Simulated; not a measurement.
These are results of an electronic-structure code, DFT PBE, scalar-relativistic, plane waves, PAW, and for the lanthanide a 4f-in-core norm-conserving potential, not measurements. All cells share a 690 eV cutoff and Γ-centred k meshes spaced at most about 0.3 Å⁻¹ (about 0.25 or finer for metals, 2π included). Spin is collinear.

These are static total energies at zero pressure.

Two relaxed structures of Tb4WO:

A. (parallel moments up to 0.7 μB)

```
Tb W O
1.0
     3.43951    0.00000    0.00000
    -1.71975    2.97870    0.00000
     0.00000    0.00000   13.59652
Tb W O
4 1 1
Cartesian
  0.0000 1.9858 12.2084
  0.0000 1.9858 4.5461
  1.7198 0.9929 9.0504
  1.7198 0.9929 1.3881
  0.0000 0.0000 6.7983
  0.0000 0.0000 0.0000
```

B. (parallel moments up to 0.9 μB)

```
Tb W O
1.0
     3.38636    0.00000    0.00000
    -1.69318    2.93268    0.00000
     0.00000    0.00000   13.98439
Tb W O
4 1 1
Direct
  0.66667 0.33333 0.61340
  0.00000 0.00000 0.83679
  0.00000 0.00000 0.16321
  0.66667 0.33333 0.38660
  0.66667 0.33333 0.00000
  0.00000 0.00000 0.50000
```

Problem. Which would you expect to be lower, and how large is the difference?

Solution. A is lower, by 103 meV/atom. A has space group P-3m1 (No. 164), 23.2 Å³/atom and no gap on its mesh; B has space group P-6m2 (No. 187), 23.1 Å³/atom and no gap. In A, Tb on its first site has 3 O at 2.42 Å, 9 Tb at 3.41–3.44 Å and 3 Tb at 3.73 Å; W is surrounded by 6 Tb at 3.00 Å and 6 W at 3.44 Å; around O lie 6 Tb at 2.42 Å; 1 more site not described. In B, Tb on its first site is surrounded by 3 O at 2.52 Å, 1 Tb at 3.17 Å, 6 Tb at 3.39 Å and 3 Tb at 3.69 Å; W is surrounded by 6 Tb at 3.01 Å and 6 W at 3.39 Å; around O lie 6 Tb at 2.52 Å; 1 more site not described. Both come from invented guesses.

These runs have no spin–orbit coupling, which can matter for W. The magnetic state reached may not be the lowest. Cells relaxed within their symmetry can be saddle points. Some types were kept out of the candidates beforehand, so the set may lack a known form.

The lanthanide is trivalent by construction, without f bands, f moments or other valences.
